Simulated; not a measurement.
# A plane-wave run on LaInRh

Input file of the program:

```yaml
crystal:
  lattice:
    - [7.4815135, 0.0, 0.0]
    - [-3.74075675, 6.47918252, 0.0]
    - [0.0, 0.0, 4.17791292]
  atoms:
    - { symbol: Rh, position: [0.0, 0.0, 0.5] }
    - { symbol: In, position: [0.245, 0.0, 0.0] }
    - { symbol: In, position: [0.755, 0.755, 0.0] }
    - { symbol: In, position: [0.0, 0.245, 0.0] }
    - { symbol: Rh, position: [0.3333, 0.6667, 0.0] }
    - { symbol: Rh, position: [0.6667, 0.3333, 0.0] }
    - { symbol: La, position: [0.585, 0.0, 0.5] }
    - { symbol: La, position: [0.415, 0.415, 0.5] }
    - { symbol: La, position: [0.0, 0.585, 0.5] }
  symmetry: { tolerance: 0.0003 }
kpoints:
  mp_grid: { grid: [5, 5, 8], shift: [0, 0, 0] }
  band_path:
    path:
      - [0.0, 0.0, 0.0]
      - [0.5, 7.0e-08, 0.0]
      - [0.33333333, 0.3333334, 0.0]
      - [0.0, 0.0, 0.0]
      - [0.0, 0.0, 0.5]
      - [0.5, 7.0e-08, 0.5]
      - [0.33333333, 0.3333334, 0.5]
      - [0.0, 0.0, 0.5]
      - [0.5, 7.0e-08, 0.5]
      - [0.5, 7.0e-08, 0.0]
      - [0.33333333, 0.3333334, 0.5]
    npoints: 6
magnetization:
  spin_polarized: false
scf:
  occupations: { method: fermi_dirac }
  lower_state_search: "off"
  max_iter: 200
hamiltonian:
  pseudopotentials: { kind: paw }
  xc: pbe
basis:
  ecutwfc: 420
  fft_grid_basis: typed
output:
  forces: true
  stress: true
  eigenvalues: true
  bader: true
  populations: true
  elf: true
  write_potential: true
  volumetric_format: npy
  dos:
    e_range: [-12, 8]
    de: 0.05
    projected: { site_lists: { In: [In], La: [La], Rh: [Rh] } }
checkpoint:
  read: saved_state
```

The run starts from an earlier solution of this cell. 

Output (shortened):

```
Warning: the atoms were moved onto the symmetric positions of the space group found under crystal.symmetry.tolerance 3.0e-4 (fractional; no operation is sought that the atoms, as they stand in a round, miss by more than twice it, and no atom is moved by as much as it), and the run uses the moved positions.
La: projections on atomic orbitals take those of the free atom [Kr 4d10] 4f0 5s2 5p6 5d1 6s2, of charge +0.00 (hamiltonian.pseudopotentials.projection_atoms); the dataset's partial waves leave at most 1.9e-5 of an orbital's norm unspanned inside its sphere
Pseudopotentials: kind: paw
Pseudopotential: Rh, paw, valence charge 17, recommended cutoff 420 eV (normal), Rh.paw
Pseudopotential: In, paw, valence charge 13, recommended cutoff 420 eV (normal), In.paw
Pseudopotential: La, paw, valence charge 11, recommended cutoff 420 eV (normal), La.paw
Functional definition: PBE
  exchange = pbe_x(kappa = kappa, mu = beta*pi^2/3)
  correlation = pbe_c(beta = beta)
Crystal: 9 atoms, lattice volume = 202.521 Å³
Basis set: ecut = 420 eV, 3937 PW (Γ), exchange–correlation on 108×108×60 points (8 copies of the dense FFT grid, shifted against one another)
Bands: 74, of which v1, the nominal top of the filled ones, is band 62 counted from 1 (61 counted from 0)
Symmetry: 12 space group operations
Space group: P-62m (ITA 189), of the structure as read, at distance tolerance 1.8e-3 Å
k-points: 25 of 200 (time reversal used)
Initial density: read from a saved state, or passed on in memory by an earlier SCF of this step, an earlier step, the calling program or the single point that the run made first
Functional: x = pbe(κ = 0.804, μ = 0.2195), c = pbe(β = 0.0667)
SCF iter   1: F=—  Δρ=1.52e-3  dr2=6.27e-3
SCF iter   2: F=—  Δρ=8.91e-4  dr2=2.85e-3
SCF iter   3: F=—  Δρ=1.80e-4  dr2=8.51e-5
SCF iter   4: F=—  Δρ=5.16e-5  dr2=6.33e-6
SCF iter   5: F=—  Δρ=1.69e-5  dr2=5.23e-7
SCF iter   6: F=-54758.9267 eV  Δρ=5.16e-6  dr2=3.98e-8
Free energy (F): -54758.9267 eV
Harris-Foulkes:  -54758.9267 eV  (|F-HF|=1.90e-8)
Internal energy: -54758.7026 eV  (E = F + TS)
E sigma→0 (E₀):  -54758.8147 eV
Entropy (-TS):   -0.2241 eV (-24.902 meV/atom)
Fermi energy:    14.6201 eV
--- Forces (eV/Å), atoms counted from 1 ---
  atom   1  Rh     0.0000     0.0000     0.0000
  atom   2  In     0.0537     0.0000     0.0000
  atom   3  In    -0.0268    -0.0465     0.0000
  atom   4  In    -0.0268     0.0465     0.0000
  atom   5  Rh     0.0000     0.0000     0.0000
  atom   6  Rh     0.0000     0.0000     0.0000
  atom   7  La     0.0421     0.0000     0.0000
  atom   8  La    -0.0211    -0.0365     0.0000
  atom   9  La    -0.0211     0.0365     0.0000
--- Stress (GPa, compression-positive) ---
        4.7482       0.0000       0.0000
        0.0000       4.7482       0.0000
        0.0000       0.0000       3.7692
  P = ⅓ Tr σ = 4.4219 GPa (44.219 kbar)
--- Löwdin populations: 9 sites ---
  site symbol       q [e]
     0     Rh     16.9112
     1     In     13.1376
     2     In     13.1376
     3     In     13.1376
     4     Rh     16.9651
     5     Rh     16.9651
     6     La     10.8370
     7     La     10.8370
     8     La     10.8370
  spilling = 0.0019 (of n_electrons = 123.0000)
```

Absolute energies hang on the potentials; compare differences alone.

Origin: a known structure type with other elements, at an estimated volume, so it need not be a known compound. Caveats: f levels without a U or exact exchange are poorly placed.

Cost: the run behind this (9 atoms in its input) took 3.2 min of wall time on one thread (processor not recorded). The program was a development build.
